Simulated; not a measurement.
**Al4Co3Ru: rattling a relaxed structure**

The cell was found from a structure generator's guess, not taken from experiment.

Method: DFT PBE, scalar-relativistic, plane waves, PAW. Plane waves to 420 eV, a k mesh through Γ of 10×10×8 on the computed 8-atom cell and Gaussian smearing (0.10 eV); no spin polarisation.

The cell below (8 atoms, space group P4/mmm (No. 123)) is relaxed within its symmetry.

```
Al Co Ru
1.0
     4.09501    0.00000    0.00000
     0.00000    4.09501    0.00000
     0.00000    0.00000    5.79372
Al Co Ru
4 3 1
Direct
  0.50000 0.00000 0.74636
  0.50000 0.00000 0.25364
  0.00000 0.50000 0.74636
  0.00000 0.50000 0.25364
  0.00000 0.00000 0.50000
  0.50000 0.50000 0.50000
  0.50000 0.50000 0.00000
  0.00000 0.00000 0.00000
```

For the test it was strained at random (σ = 1.5 % a component), the atoms were moved at random (σ = 0.05 Å), and all was relaxed again on a coarse 6×6×4 mesh (in the run’s order of axes) with 0.20 eV smearing, with no symmetry imposed.

Trial moments died out on the coarse mesh, so the last step has no spin; another magnetic start might hold.

**Question.** Does it come back?

**Answer.** It returns, within 1 meV/atom of the unmoved cell on that mesh and with the same symmetry when read at 0.1 Å. So it is stable against the distortions that fit this cell and that this random move excites. Modes that don't fit the cell aren't tested.

Wall times with 8 atoms in the input, where recorded: PBE single point (2 runs), 15 to 70 s each; PBE cell relaxation (2 runs), 3.8 to 5 min each. They ran on one thread of Intel Xeon at 2.5 GHz (Skylake/Cascade Lake). The times give a sense of scale, and aren't a controlled comparison. The hosts were shared with other jobs. The program was a development build.
